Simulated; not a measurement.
The calculation used DFT PBE, scalar-relativistic, plane waves, PAW. All cells share a 420 eV cutoff and Γ-centred k meshes spaced at most about 0.3 Å⁻¹ (about 0.25 or finer for metals, 2π included). No spin polarisation.

Temperature and zero-point effects are left out.

Compare these two cells of Mg3ZrN2, each relaxed at this level.

A.

```
Mg Zr N
1.0
     1.60493    0.92661   10.28684
    -1.60493    0.92661   10.28684
     0.00000   -1.85322   10.28684
Mg Zr N
3 1 2
Direct
  0.74839 0.74839 0.74839
  0.25161 0.25161 0.25161
  0.50000 0.50000 0.50000
  0.00000 0.00000 0.00000
  0.62462 0.62462 0.62462
  0.37538 0.37538 0.37538
```

B.

```
Mg Zr N
1.0
     3.18269    0.00000    0.00000
    -1.59134    2.75629    0.00000
     0.00000    0.00000   10.49573
Mg Zr N
3 1 2
Direct
  0.33333 0.66667 0.75968
  0.33333 0.66667 0.24032
  0.00000 0.00000 0.50000
  0.00000 0.00000 0.00000
  0.66667 0.33333 0.86889
  0.66667 0.33333 0.13111
```

Question: Which form is favoured at zero pressure, and by what margin per atom?

Answer: A is lower, by 68 meV/atom. A has space group R-3m (No. 166), 15.3 Å³/atom and no gap on its mesh; B has space group P-6m2 (No. 187), 15.3 Å³/atom and no gap. Counting N atoms around Mg and Zr (those within 1.25 times the shortest such distance or 1.15 times the sum of covalent radii, 1.27 where that leaves under three; a plus sign parts nearer from farther groups; the shortest distance is added where it exceeds 1.18 times the sum of covalent radii; a slash parts the counts of unlike sites), A has Mg 2 from 3.8 Å/3, Zr 6 and B has Mg 3/6+6 from 4.3 Å, Zr 6. In A, around Mg on a site of symmetry 3m lie 3 N at 2.22 Å, 3 Zr at 3.13 Å and 9 Mg at 3.21 Å; Zr has 6 N at 2.26 Å, 6 Mg at 3.13 Å and 6 Zr at 3.21 Å; around N lie 3 Mg at 2.22 Å and 3 Zr at 2.26 Å; 1 more site not described. In B, around Mg on a site of symmetry 3m lie 3 N at 2.17 Å, 3 Zr at 3.12 Å and 9 Mg at 3.18–3.29 Å; around Zr lie 6 N at 2.30 Å, 6 Mg at 3.12 Å and 6 Zr at 3.18 Å; N has 3 Mg at 2.17 Å and 3 Zr at 2.30 Å; 1 more site not described. Both come from invented guesses.

Cells relaxed within their symmetry can be saddle points.
